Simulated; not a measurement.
Run, Rb2ReBr6

input.yaml

```yaml
crystal:
  lattice:
    - [0.087924, 5.120709, 4.876249]
    - [5.102564, 0.006208, 4.957965]
    - [5.098027, 5.197887, 0.010746]
  atoms:
    - { symbol: Rb, position: [0.252987, 0.233923, 0.251411] }
    - { symbol: Rb, position: [0.765498, 0.755034, 0.739561] }
    - { symbol: Br, position: [0.758995, 0.241388, 0.242539] }
    - { symbol: Br, position: [0.2593, 0.735144, 0.243082] }
    - { symbol: Br, position: [0.254412, 0.753583, 0.754957] }
    - { symbol: Br, position: [0.772139, 0.22229, 0.75932] }
    - { symbol: Br, position: [0.234167, 0.226699, 0.774609] }
    - { symbol: Br, position: [0.766248, 0.756065, 0.231624] }
    - { symbol: Re, position: [0.016373, 0.996544, 0.008741] }
kpoints:
  mp_grid: { grid: [3, 3, 3], shift: [0.0, 0.0, 0.5] }
magnetization:
  spin_polarized: false
scf:
  occupations: { method: fermi_dirac }
  lower_state_search: "off"
  max_iter: 200
hamiltonian:
  pseudopotentials: { kind: paw }
  xc: pbe
basis:
  ecutwfc: 420
  fft_grid_basis: typed
output:
  forces: true
  stress: true
  eigenvalues: true
  populations: true
  elf: true
  write_potential: true
  volumetric_format: npy
  dos:
    e_range: [-12, 8]
    de: 0.05
    projected: { site_lists: { Br: [Br], Rb: [Rb], Re: [Re] } }
checkpoint:
  read: saved_state
```

The saved state is an earlier solution for the same cell, perhaps on another mesh. 

Output (shortened):

```
SCF iter   1: F=—  Δρ=2.43e-4  dr2=2.06e-4
SCF iter   2: F=—  Δρ=1.34e-4  dr2=9.21e-5
SCF iter   3: F=—  Δρ=5.09e-5  dr2=1.26e-5
SCF iter   4: F=—  Δρ=2.39e-5  dr2=2.30e-6
SCF iter   5: F=—  Δρ=6.36e-6  dr2=2.07e-7
SCF iter   6: F=-34109.1511 eV  Δρ=2.77e-6  dr2=2.89e-8
Free energy (F): -34109.1511 eV
Harris-Foulkes:  -34109.1511 eV  (|F-HF|=7.20e-9)
Internal energy: -34108.8642 eV  (E = F + TS)
E sigma→0 (E₀):  -34109.0077 eV
Entropy (-TS):   -0.2869 eV (-31.877 meV/atom)
Fermi energy:    6.1014 eV
--- Per-component energies (eV) ---
  E_band       = -505.5705
  E_kinetic    = 1738.8930
  E_local      = -4553.6661  (includes V_loc(G=0)·N_el)
  E_nonlocal   = 821.0848
  E_hartree    = 1489.8195
  E_xc         = -2255.3990
  E_vxc        = -1203.7523  (∫ρ·V_xc dr)
  E_paw        = -27376.1112  (= ΣΔE_a)
  E_vpaw       = -287.7692  (= ΣTr[D̂ρ^β])
  E_aug_tail   =  0.0000  (compensation charges beyond the density's cutoff)
  E_ewald      = -3973.4851
  E_smearing   = -0.2869  (= −TS)
--- Forces (eV/Å), atoms counted from 1 ---
  atom   1  Rb     0.0191     0.0065     0.0868
  atom   2  Rb    -0.0758    -0.0192    -0.1418
  atom   3  Br     1.1064     0.0742    -0.1483
  atom   4  Br     0.1452     0.5000     0.0541
  atom   5  Br    -0.5386     0.2283     0.0724
  atom   6  Br     0.3129    -0.3385     0.1370
  atom   7  Br    -0.0512    -0.0725     5.4432
  atom   8  Br     0.1029     0.1552    -1.5229
  atom   9  Re    -1.0208    -0.5340    -3.9804
--- Stress (GPa, compression-positive) ---
        5.4372      -0.3050      -0.4561
       -0.3050       4.0370      -0.0947
       -0.4561      -0.0947      12.3846
  P = ⅓ Tr σ = 7.2862 GPa (72.862 kbar)
```

Origin: a cell with some sites substituted, so it need not be a known compound. Caveats: many states at the Fermi level without spin polarisation, so a magnetic state may lie lower; the k mesh is coarse if the cell is a metal; atoms or cell far from equilibrium.

The run behind this (9 atoms in its input) took 20 s (wall time) on 2 threads (processor not recorded). The program was a development build.
